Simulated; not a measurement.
Level of theory: DFT PBE, scalar-relativistic, plane waves, PAW. All cells share a 420 eV cutoff and Γ-centred k meshes spaced about 0.3 Å⁻¹ or finer (0.25 for metals, 2π included). No spin polarisation.

A search over trial structures of Hf4Si gave this relaxed cell.

```xyz
10
Lattice="6.2510 0.0000 0.0000 0.0000 6.2510 0.0000 0.0000 0.0000 5.5219" Properties=species:S:1:pos:R:3 pbc="T T T"
Hf    4.1381    1.0126    4.1282
Hf    5.2385    4.1381    4.1282
Hf    2.1129    1.0126    1.3937
Hf    4.1381    5.2385    1.3937
Hf    1.0126    2.1129    4.1282
Hf    5.2385    2.1129    1.3937
Hf    1.0126    4.1381    1.3937
Hf    2.1129    5.2385    4.1282
Si    3.1255    3.1255    0.0000
Si    0.0000    0.0000    0.0000
```

**Question.** Is it a true minimum?

**Answer.** As far as tested, yes. The phonons at Γ show no imaginary mode. (Phonon run: 6×6×6 k mesh, Gaussian smearing of 0.10 eV.) After random moves of the atoms it relaxes back. Other q points weren't tested. The optical modes at Γ run from 53 to 349 cm⁻¹. Hf is surrounded by 2 Si at 2.73 Å, 1 Hf at 2.86 Å and 10 Hf at 3.15–3.45 Å; Si has 8 Hf at 2.73 Å.

These runs have no spin–orbit coupling, which can matter for Hf. Phonons of metals hang on the k mesh and the smearing.

Wall time of the runs, where recorded: PBE cell relaxation (10 atoms), 1.7 min on one thread; PBE phonon run, 11 min on 3 threads. They ran on AMD EPYC 9R45 (Zen 5). This isn't a like-for-like benchmark. The hosts were shared, so the times are rough. The program was a development build.
